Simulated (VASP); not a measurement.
# Rh (an interface model) in VASP: a series of runs

One crystal, Rh (an interface model), is run at these levels: LDA; tasks: relaxation of cell and atoms, single point.

All numbers are computed with VASP 6.6.1; they aren't measurements. Logs are shortened: lines on timing, memory, paths and dates and some standing lists are left out, and cuts for length are marked.

## (1) Starting point

The cell holds a interface, 12 atoms: a = 2.656 Å, b = 2.656 Å, c = 26.026 Å, α = 90.00°, β = 90.00°, γ = 120.00°.

The cell was built by a generator and needn't be a form met in nature.

## (2) Relaxation of cell and atoms, LDA

Contents of INCAR:

```
PREC     = Accurate       # precision mode
ENCUT    = 520            # plane-wave cutoff, eV
EDIFF    = 1E-7           # SCF threshold, eV
ISMEAR   = 1              # smearing method
SIGMA    = 0.1            # smearing width, eV
LREAL    = False          # projectors in reciprocal space
LASPH    = True           # aspherical terms in the spheres
NELM     = 120            # most SCF steps
ALGO     = Normal         # electronic algorithm
ISIF     = 3              # what is computed and relaxed
LWAVE    = False          # write WAVECAR
LCHARG   = False          # write CHGCAR
IBRION   = 2              # ionic algorithm
NSW      = 90             # ionic steps
EDIFFG   = -0.01          # ionic threshold
LATTICE_CONSTRAINTS= .FALSE. .FALSE. .TRUE.
KPAR     = 4
```

Contents of KPOINTS:

```
regular mesh
0
Gamma
  20 20 3
```

Contents of POSCAR:

```
Rh
1.0
    2.6563031600      0.0000000000      0.0000000000
   -1.3281515800      2.3004260400      0.0000000000
    0.0000000000      0.0000000000     26.0263455100
Rh
12
Direct
    0.0000000000      0.0000000000      0.0000000000
    0.3333330000      0.6666670000      0.0833333500
    0.6666670000      0.3333330000      0.1666666900
    0.0000000000      0.0000000000      0.2500000400
    0.3333330000      0.6666670000      0.3333333800
    0.6666670000      0.3333330000      0.4166667300
    0.0000000000      0.0000000000      0.5000000800
    0.6666670000      0.3333330000      0.5833334200
    0.3333330000      0.6666670000      0.6666667700
    0.0000000000      0.0000000000      0.7500001100
    0.6666670000      0.3333330000      0.8333334600
    0.3333330000      0.6666670000      0.9166668100
```

Potentials or basis: VASP PAW LDA potentials, release 64 (Rh_pv).

Launch:

```sh
$ cat potpaw_LDA.64/Rh_pv/POTCAR > POTCAR
$ mpirun -np 4 vasp_std > vasp.out
```

OUTCAR:

```text
PREC = Accurate
   ENCUT = 520
   EDIFF = 1E-7
   ISMEAR = 1
   LREAL = False
   LASPH = True
   NELM = 120
   ISIF = 3
   IBRION = 2
   NSW = 90
   EDIFFG = -0.01

 ion  position               nearest neighbor table
   1  0.000  0.000  0.000-  12 2.66  12 2.66  12 2.66   2 2.66   2 2.66   2 2.66
   2  0.333  0.667  0.083-   3 2.66   3 2.66   1 2.66   1 2.66   1 2.66   3 2.66
   3  0.667  0.333  0.167-   2 2.66   2 2.66   4 2.66   4 2.66   4 2.66   2 2.66
   4  0.000  0.000  0.250-   5 2.66   3 2.66   5 2.66   5 2.66   3 2.66   3 2.66
   5  0.333  0.667  0.333-   4 2.66   6 2.66   6 2.66   4 2.66   4 2.66   6 2.66
   6  0.667  0.333  0.417-   7 2.66   5 2.66   5 2.66   7 2.66   7 2.66   5 2.66
   7  0.000  0.000  0.500-   8 2.66   6 2.66   8 2.66   8 2.66   6 2.66   6 2.66
   8  0.667  0.333  0.583-   7 2.66   9 2.66   9 2.66   7 2.66   7 2.66   9 2.66
   9  0.333  0.667  0.667-  10 2.66   8 2.66   8 2.66  10 2.66  10 2.66   8 2.66
  10  0.000  0.000  0.750-   9 2.66  11 2.66   9 2.66   9 2.66  11 2.66  11 2.66
  11  0.667  0.333  0.833-  10 2.66  12 2.66  12 2.66  10 2.66  10 2.66  12 2.66
  12  0.333  0.667  0.917-   1 2.66   1 2.66   1 2.66  11 2.66  11 2.66  11 2.66

  LATTYP: Found a hexagonal cell.
 ALAT       =     2.6563031600
 C/A-ratio  =     9.7979575155

  Lattice vectors:

 A1 = (   2.6563031600,   0.0000000000,   0.0000000000)
 A2 = (  -1.3281515800,   2.3004260400,   0.0000000000)
 A3 = (   0.0000000000,   0.0000000000,  26.0263455100)

Analysis of symmetry for initial positions (statically):
=====================================================================
 Subroutine PRICEL returns:
 Original cell was already a primitive cell.

 Routine SETGRP: Setting up the symmetry group for a
 hexagonal supercell.

 Subroutine GETGRP returns: Found 24 space group operations
 (whereof 12 operations were pure point group operations)
 out of a pool of 24 trial point group operations.

The static configuration has the point symmetry D_3h.
 The point group associated with its full space group is D_6h.

Analysis of symmetry for dynamics (positions and initial velocities):
=====================================================================
 Subroutine PRICEL returns:
 Original cell was already a primitive cell.

 Routine SETGRP: Setting up the symmetry group for a
 hexagonal supercell.

 Subroutine GETGRP returns: Found 24 space group operations
 (whereof 12 operations were pure point group operations)
 out of a pool of 24 trial point group operations.

The dynamic configuration has the point symmetry D_3h.
 The point group associated with its full space group is D_6h.

 Subroutine INISYM returns: Found 24 space group operations
 (whereof 12 operations are pure point group operations),
 and found     1 'primitive' translations

----------------------------------------------------------------------------------------

                                     Primitive cell

  volume of cell :     159.0373

  direct lattice vectors                    reciprocal lattice vectors
     2.656303160  0.000000000  0.000000000     0.376463054  0.217351043  0.000000000
    -1.328151580  2.300426040  0.000000000     0.000000000  0.434702087  0.000000000
     0.000000000  0.000000000 26.026345510     0.000000000  0.000000000  0.038422605

  length of vectors
     2.656303160  2.656303180 26.026345510     0.434702090  0.434702087  0.038422605

  position of ions in fractional coordinates (direct lattice)
     0.000000000  0.000000000  0.000000000
     0.333333000  0.666667000  0.083333350
     0.666667000  0.333333000  0.166666690
     0.000000000  0.000000000  0.250000040
     0.333333000  0.666667000  0.333333380
     0.666667000  0.333333000  0.416666730
     0.000000000  0.000000000  0.500000080
     0.666667000  0.333333000  0.583333420
     0.333333000  0.666667000  0.666666770
     0.000000000  0.000000000  0.750000110
     0.666667000  0.333333000  0.833333460
     0.333333000  0.666667000  0.916666810

  ion indices of the primitive-cell ions
   primitive index   ion index
                 1           1
                 2           2
                 3           3
                 4           4
                 5           5
                 6           6
                 7           7
                 8           8
                 9           9
                10          10
                11          11
                12          12

----------------------------------------------------------------------------------------

 KPOINTS: regular mesh

Automatic generation of k-mesh.
 Grid dimensions read from file:
 generate k-points for:   20   20    3

 Generating k-lattice:

  Cartesian coordinates                     Fractional coordinates (reciprocal lattice)
     0.018823153  0.010867552  0.000000000     0.050000000 -0.000000000  0.000000000
     0.000000000  0.021735104  0.000000000     0.000000000  0.050000000  0.000000000
     0.000000000  0.000000000  0.012807535     0.000000000  0.000000000  0.333333333

  Length of vectors
     0.021735105  0.021735104  0.012807535

  Shift w.r.t. Gamma in fractional coordinates (k-lattice)
     0.000000000  0.000000000  0.000000000

 Subroutine IBZKPT returns following result:
 ===========================================

 Found     88 irreducible k-points:

 Following reciprocal coordinates:
            Coordinates               Weight
  0.000000  0.000000  0.000000      1.000000
  0.050000  0.000000  0.000000      6.000000
  0.100000  0.000000  0.000000      6.000000
  0.150000  0.000000  0.000000      6.000000
  0.200000  0.000000  0.000000      6.000000
  0.250000  0.000000  0.000000      6.000000
[... 16 lines left out ...]
  0.200000  0.100000  0.000000     12.000000
  0.250000  0.100000  0.000000     12.000000
 [... further k-points ...]
   k-points           NKPTS =     88   k-points in BZ     NKDIM =     88   number of bands    NBANDS=    108
   number of dos      NEDOS =    301   number of ions     NIONS =     12
   total plane-waves  NPLWV =  78400
   dimension x,y,z NGX =    20 NGY =   20 NGZ =  196
   dimension x,y,z NGXF=    40 NGYF=   40 NGZF=  392
   ions per type =              12
   NGX,Y,Z   is equivalent  to a cutoff of  12.52, 12.52, 12.52 a.u.
   NGXF,Y,Z  is equivalent  to a cutoff of  25.03, 25.03, 25.04 a.u.
 SYSTEM =  unknown system
   PREC   = accura    normal or accurate (medium, high low for compatibility)
   ISTART =      0    job   : 0-new  1-cont  2-samecut
   ICHARG =      2    charge: 1-file 2-atom 10-const
   ISPIN  =      1    spin polarized calculation?
   LNONCOLLINEAR =      F non collinear calculations
   LSORBIT =      F    spin-orbit coupling
   LASPH  =      T    aspherical Exc in radial PAW
   ENCUT  =  520.0 eV  38.22 Ry    6.18 a.u.   4.94  4.94 48.39*2*pi/ulx,y,z
   NELM   =    120;   NELMIN=  2; NELMDL= -5     # of ELM steps
   EDIFF  = 0.1E-06   stopping-criterion for ELM
   LREAL  =      F    real-space projection
   EDIFFG = -.1E-01   stopping-criterion for IOM
   NSW    =     90    number of steps for IOM
   IBRION =      2    ionic relax: 0-MD 1-quasi-New 2-CG
   NFREE  =      1    steps in history (QN), initial steepest desc. (CG)
   ISIF   =      3    stress and relaxation
   ISYM   =      2    0-nonsym 1-usesym 2-fastsym
   POTIM  = 0.5000    time-step for ionic-motion
   TEBEG  =    0.0;   TEEND  =   0.0 temperature during run
   PSTRESS=    0.0 pullay stress
   NELECT =     180.0000    total number of electrons
   NUPDOWN=      -1.0000    fix difference up-down
   EMIN   =  10.00;   EMAX   =-10.00  energy-range for DOS
   EFERMI =   0.00;   METHOD = LEGACY
   ISMEAR =     1;   SIGMA  =   0.10  broadening in eV -4-tet -1-fermi 0-gaus
   EFERMI_NEDOS =   21; number of points for ismear=-14 and -15
   IALGO  =     38    algorithm
   IMIX   =      4    mixing-type and parameters
     AMIX     =   0.40;   BMIX     =  1.00
     AMIX_MAG =   1.60;   BMIX_MAG =  1.00
  volume/ion in A,a.u.               =      13.25        89.44
  Fermi-wavevector in a.u.,A,eV,Ry     =   1.706080  3.224023 39.602583  2.910708
  Thomas-Fermi vector in A             =   2.785182
   LORBIT       =      0    0 simple, 1 ext, 2 COOP (PROOUT), +10 PAW based schemes
   GGA     = CA    functional components
   LHFCALC =     F    Hartree Fock is set to
   AEXX    =    0.0000 exact exchange contribution
   IVDW    =     0    specifies the selected vdW correction
   LEPSILON=     F    determine dielectric tensor
   LRPA    =     F    only Hartree local field effects (RPA)
 conjugate gradient relaxation of ions
 non-spin polarized calculation
 Methfessel and Paxton  Order N= 1 SIGMA  =   0.10
  energy-cutoff  :      520.00
  volume of cell :      159.04
 maximum number of plane-waves:      4367
 NGX is ok and might be reduce to    20
   NGX =  9   NGY =  9   NGZ = 97

--------------------------------------- Ionic step        1  -------------------------------------------

 number of electron     180.0000009 magnetization

 Free energy of the ion-electron system (eV)
  ---------------------------------------------------
  ext. energy  EPLUGINS =         0.00000000
  ---------------------------------------------------
  free energy    TOTEN  =      -104.12299901 eV

  energy without entropy =     -104.11961209  energy(sigma->0) =     -104.12187003

------------------------ aborting loop because EDIFF is reached ----------------------------------------

  FORCE on cell =-STRESS in cart. coord.  units (eV):
  Direction    XX          YY          ZZ          XY          YZ          ZX
  --------------------------------------------------------------------------------------
  -------------------------------------------------------------------------------------
  Total        0.2948144      0.2948144      0.3680201      0.0000000      0.0000000     -0.0000000
  in kB        2.9700255      2.9700256      3.7075157      0.0000000      0.0000000     -0.0000000
  external PRESSURE =       3.2158556 kB  Pullay stress =       0.0000000 kB
[... 261 lines left out ...]
  energy  without entropy=     -104.1211076570  energy(sigma->0) =     -104.12324000

--------------------------------------- Ionic step        7  -------------------------------------------

 number of electron     180.0000002 magnetization

 Free energy of the ion-electron system (eV)
  ---------------------------------------------------
  ext. energy  EPLUGINS =         0.00000000
  ---------------------------------------------------
  free energy    TOTEN  =      -104.12433768 eV

  energy without entropy =     -104.12114950  energy(sigma->0) =     -104.12327496

 E-fermi :  12.4027     XC(G=0): -14.5824

 val. band max:       12.4014922978   @ k =   0.3000   0.1000   0.3333
 cond. band min:      12.4030397923   @ k =   0.2000   0.1000   0.0000
 fundamental gap:      0.0015474945
 Fermi energy:        12.4027283844

 k-point     1 :       0.0000    0.0000    0.0000
  band No.  band energies     occupation
      1     -34.6786      2.00000
      2     -34.6249      2.00000
      3     -34.6236      2.00000
      4     -34.4859      2.00000
      5     -34.4616      2.00000
      6     -34.2656      2.00000
[... 2509 lines left out ...]
    101      13.0205     -0.00000
    102      13.9499     -0.00000

 [... further k-points ...]

 [bands above 102 left out]

------------------------ aborting loop because EDIFF is reached ----------------------------------------

  FORCE on cell =-STRESS in cart. coord.  units (eV):
  Direction    XX          YY          ZZ          XY          YZ          ZX
  --------------------------------------------------------------------------------------
  -------------------------------------------------------------------------------------
  Total        0.1674928      0.1674928      0.0161914      0.0000000     -0.0000000     -0.0000000
  in kB        1.6862836      1.6862837      0.1630116      0.0000000     -0.0000000     -0.0000000
  external PRESSURE =       1.1785263 kB  Pullay stress =       0.0000000 kB
[... 27 lines left out ...]
  FREE ENERGIE OF THE ION-ELECTRON SYSTEM (eV)
  ---------------------------------------------------
  free  energy   TOTEN  =      -104.1243376827 eV

  energy  without entropy=     -104.1211495028  energy(sigma->0) =     -104.12327496

 reached required accuracy - stopping structural energy minimisation
```

It took 28 min on 4 MPI ranks of Intel Xeon Platinum 8488C (Sapphire Rapids), shared host; peak memory 0.93 GiB.

Results:

```yaml
Free_energy: -104.1243 eV
Relaxed_volume: 13.26 Å³/atom
Relaxed_cell: a = 2.656 Å, b = 2.656 Å, c = 26.043 Å, α = 90.00°, β = 90.00°, γ = 120.00°
Space_group_after_relaxing_to_0.05_Å: P6_3/mmc (No. 194)
Energy_gained_by_relaxing: 0.1 meV/atom
Ionic_steps: 7
Pressure_after_relaxing: 0.1 GPa
Largest_force_after_relaxing: 0.007 eV/Å
Band_gap_on_the_k_mesh: none (metal or under the smearing width)
```

Forces in eV/Å, atoms in the order of the input:
```
Rh   0.000  0.000  0.000
Rh   0.000  0.000  0.003
Rh   0.000  0.000  0.007
Rh   0.000  0.000  0.000
Rh   0.000  0.000 -0.007
Rh   0.000  0.000 -0.003
Rh   0.000  0.000  0.000
Rh   0.000  0.000  0.003
Rh   0.000  0.000  0.007
Rh   0.000  0.000  0.000
Rh   0.000  0.000 -0.007
Rh   0.000  0.000 -0.003
```

Stress tensor (GPa, compression positive):
```
0.17 0.00 0.00
0.00 0.17 0.00
0.00 0.00 0.02
```

The path:
```
step  energy change (eV)  largest force (eV/Å)  pressure (GPa)  volume (Å³)
   1              0.0000                0.0955            0.32       159.04
   2             -0.0011                0.0149           -0.14       159.27
   3             -0.0011                0.0273           -0.06       159.23
   4             -0.0012                0.0220            0.24       159.08
   5             -0.0013                0.0139            0.12       159.14
   6             -0.0013                0.0143            0.13       159.14
   7             -0.0013                0.0074            0.12       159.14
```

Final structure:
```
CELL_PARAMETERS angstrom
2.65630 0.00000 0.00000
-1.32815 2.30043 0.00000
0.00000 0.00000 26.04296
ATOMIC_POSITIONS crystal
Rh 0.00000 0.00000 0.00000
Rh 0.33333 0.66667 0.08354
Rh 0.66667 0.33333 0.16660
Rh 0.00000 0.00000 0.25000
Rh 0.33333 0.66667 0.33340
Rh 0.66667 0.33333 0.41646
Rh 0.00000 0.00000 0.50000
Rh 0.66667 0.33333 0.58354
Rh 0.33333 0.66667 0.66660
Rh 0.00000 0.00000 0.75000
Rh 0.66667 0.33333 0.83340
Rh 0.33333 0.66667 0.91646
```

## (3) Single point, LDA

Contents of INCAR:

```
SYSTEM = Rh
ALGO     = Normal         ! electronic algorithm
EDIFF    = 1E-7           ! SCF threshold, eV
ENCUT    = 520            ! plane-wave cutoff, eV
ISIF     = 2              ! what is computed and relaxed
ISMEAR   = 1              ! smearing method
KPAR     = 4            
LASPH    = .True.         ! aspherical terms in the spheres
LCHARG   = .False.        ! write CHGCAR
LREAL    = .False.        ! projectors in reciprocal space
LWAVE    = .False.        ! write WAVECAR
NELM     = 60             ! most SCF steps
PREC     = Accurate       ! precision mode
SIGMA    = 0.1            ! smearing width, eV
```

Contents of KPOINTS:

```
k-points
0
Gamma
  20 20 3
  0 0 0
```

Contents of POSCAR:

```
Rh                                      
1.0
    2.6563031600      0.0000000000      0.0000000000
   -1.3281515800      2.3004260400      0.0000000000
    0.0000000000      0.0000000000     26.0429568232
  Rh            
    12
Direct
     0.0000000000000000    0.0000000000000000    0.0000000000000000
     0.3333330000000032    0.6666669999999968    0.0835424511292657
     0.6666669999999968    0.3333330000000032    0.1666045468623934
     0.0000000000000000    0.0000000000000000    0.2500000400000033
     0.3333330000000032    0.6666669999999968    0.3333955231376053
     0.6666669999999968    0.3333330000000032    0.4164576288707338
     0.0000000000000000    0.0000000000000000    0.5000000799999995
     0.6666669999999968    0.3333330000000032    0.5835425211292714
     0.3333330000000032    0.6666669999999968    0.6666046268623930
     0.0000000000000000    0.0000000000000000    0.7500001100000020
     0.6666669999999968    0.3333330000000032    0.8333956031376047
     0.3333330000000032    0.6666669999999968    0.9164577088707334
```

Potentials or basis: VASP PAW LDA potentials, release 64 (Rh_pv).

Launch:

```sh
$ cat potpaw_LDA.64/Rh_pv/POTCAR > POTCAR
$ mpirun -np 4 vasp_std > vasp.out
```

Run time: 9.2 min. Hardware: 4 MPI ranks of Intel Xeon Platinum 8488C (Sapphire Rapids), shared host; peak memory 0.91 GiB.

The run converged. Its results:

- Free energy: -104.1244 eV
- Pressure: 0.1 GPa
- Largest force: 0.007 eV/Å
- Band gap on the k mesh: none (metal or under the smearing width)

Forces in eV/Å, atoms in the order of the input:
```
Rh   0.000  0.000  0.000
Rh   0.000  0.000  0.003
Rh   0.000  0.000  0.007
Rh   0.000  0.000  0.000
Rh   0.000  0.000 -0.007
Rh   0.000  0.000 -0.003
Rh   0.000  0.000  0.000
Rh   0.000  0.000  0.003
Rh   0.000  0.000  0.007
Rh   0.000  0.000  0.000
Rh   0.000  0.000 -0.007
Rh   0.000  0.000 -0.003
```

Stress tensor (GPa, compression positive):
```
0.17 0.00 0.00
0.00 0.17 0.00
0.00 0.00 0.02
```

Levels at points of the mesh, in eV from the Fermi level:
```csv
k point,band 86,band 87,band 88,band 89,band 90,band 91
"(0.00, 0.00, 0.00)",-1.10,-1.10,-1.08,-1.08,-1.03,-1.03
"(0.50, 0.00, 0.00)",0.68,0.68,0.74,0.74,0.76,0.82
```

(Part 1 of 2 ends here.)
